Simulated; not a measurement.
**An O vacancy in rutile TiO2, 71 atoms, charge 0**

All numbers come from an electronic-structure code (PAW, plane waves, no spin–orbit coupling) at the single k point (¼, ¼, ¼) without its symmetry partners. The atoms were relaxed with PBEsol in a fixed cell; other functionals are single points on those atoms unless said otherwise. The valence top and gap of the host come from its small cell on a dense mesh, with the band extrema sought between the mesh points, lined up by the mean potential, PBEsol gap 1.87 eV, r²SCAN gap 2.24 eV.

Relaxed structure:

```cif
data_structure
_symmetry_space_group_name_H-M 'P 1'
_symmetry_Int_Tables_number 1
_cell_length_a 9.1828
_cell_length_b 9.1828
_cell_length_c 8.8166
_cell_angle_alpha 90.000
_cell_angle_beta 90.000
_cell_angle_gamma 90.000
_cell_volume 743.45
loop_
_atom_site_label
_atom_site_type_symbol
_atom_site_fract_x
_atom_site_fract_y
_atom_site_fract_z
_atom_site_occupancy
Ti1 Ti 0.99074 0.01034 0.00043 1
Ti2 Ti 0.00593 0.99080 0.32942 1
Ti3 Ti 0.00974 0.99441 0.67144 1
Ti4 Ti 0.99932 0.49850 0.00054 1
Ti5 Ti 0.00033 0.50141 0.33385 1
Ti6 Ti 0.99970 0.50132 0.66660 1
Ti7 Ti 0.50200 0.00112 0.00019 1
Ti8 Ti 0.49939 0.00057 0.33421 1
Ti9 Ti 0.49887 0.00041 0.66682 1
Ti10 Ti 0.50913 0.49172 0.00038 1
Ti11 Ti 0.48284 0.51638 0.31262 1
Ti12 Ti 0.48429 0.51760 0.68812 1
Ti13 Ti 0.24914 0.24830 0.16657 1
Ti14 Ti 0.25036 0.25159 0.49926 1
Ti15 Ti 0.25174 0.25222 0.83341 1
Ti16 Ti 0.24436 0.75677 0.16488 1
Ti17 Ti 0.25339 0.74713 0.50049 1
Ti18 Ti 0.24390 0.75614 0.83612 1
Ti19 Ti 0.74849 0.25255 0.16949 1
Ti20 Ti 0.77273 0.22781 0.50045 1
Ti21 Ti 0.74803 0.25195 0.83143 1
Ti22 Ti 0.74886 0.74907 0.16698 1
Ti23 Ti 0.74869 0.74975 0.50121 1
Ti24 Ti 0.75239 0.75202 0.83398 1
O1 O 0.15221 0.15295 0.99977 1
O2 O 0.15511 0.15051 0.33371 1
O3 O 0.15507 0.15053 0.66769 1
O4 O 0.15013 0.65458 0.00030 1
O5 O 0.15511 0.65076 0.33343 1
O6 O 0.15522 0.65054 0.66737 1
O7 O 0.65105 0.15573 0.00050 1
O8 O 0.64898 0.15878 0.33972 1
O9 O 0.64918 0.15829 0.66106 1
O10 O 0.65475 0.64987 0.00043 1
O11 O 0.65167 0.64683 0.33570 1
O12 O 0.65197 0.64736 0.66505 1
O13 O 0.35073 0.34592 0.00047 1
O14 O 0.35331 0.34866 0.33597 1
O15 O 0.35381 0.34885 0.66509 1
O16 O 0.34614 0.85055 0.00055 1
O17 O 0.35027 0.84528 0.33348 1
O18 O 0.34997 0.84543 0.66736 1
O19 O 0.84506 0.34960 0.00028 1
O20 O 0.84250 0.35131 0.33981 1
O21 O 0.84189 0.35157 0.66102 1
O22 O 0.84790 0.84843 0.00113 1
O23 O 0.85022 0.84545 0.33325 1
O24 O 0.85028 0.84543 0.66707 1
O25 O 0.09824 0.40071 0.16776 1
O26 O 0.09833 0.40010 0.50074 1
O27 O 0.09837 0.40090 0.83302 1
O28 O 0.09793 0.90379 0.16372 1
O29 O 0.10231 0.89838 0.50041 1
O30 O 0.09706 0.90286 0.83717 1
O31 O 0.59725 0.40318 0.17408 1
O32 O 0.59746 0.40331 0.82681 1
O33 O 0.59986 0.90233 0.16789 1
O34 O 0.60060 0.90230 0.50022 1
O35 O 0.60005 0.90247 0.83318 1
O36 O 0.40369 0.09735 0.16740 1
O37 O 0.40134 0.09497 0.50060 1
O38 O 0.40355 0.09713 0.83339 1
O39 O 0.39718 0.60208 0.15678 1
O40 O 0.41096 0.58955 0.50045 1
O41 O 0.39856 0.60337 0.84382 1
O42 O 0.90037 0.10062 0.17134 1
O43 O 0.90894 0.09170 0.50044 1
O44 O 0.89997 0.10023 0.82950 1
O45 O 0.90354 0.59711 0.16755 1
O46 O 0.90554 0.59917 0.50026 1
O47 O 0.90335 0.59704 0.83355 1
```

Chemical potentials μ are those of reference phases of the elements at zero temperature by the same functional (the usual solids, diamond for C, grey Sn, and the molecules H2, N2, O2, F2, Cl2, Br2 and S8).

```
functional  E(defect) − E(host) − Σ nμ + q·E_VBM (eV)  monopole (eV)  alignment (eV)  formation energy at E_F = VBM (eV)  moment (μB)            wall time, shared host
    PBEsol                                       4.67           0.00            0.00                                4.67          2.0  43 s on NVIDIA H100 (relaxation)
```

Estimate the formation energy and moment that r²SCAN gives on these atoms.

5.14 eV at E_F = VBM, moment 2.0 μB.

r²SCAN one-electron levels near the gap (the ten most localised at most), from the host's valence top:

```csv
level (eV),spin,filling,atoms sharing it,element of the atom with most weight
-0.25,down,1.00,48.7,spread
-0.24,up,1.00,48.9,spread
2.25,up,1.00,9.4,Ti
2.39,up,0.95,28.7,spread
2.45,up,0.05,28.4,spread
```

All elements are taken at their own reference at once; growth conditions shift these energies, within the limits that competing phases set.

One k point and a cell of this size can leave errors of several tenths of an eV in such numbers.
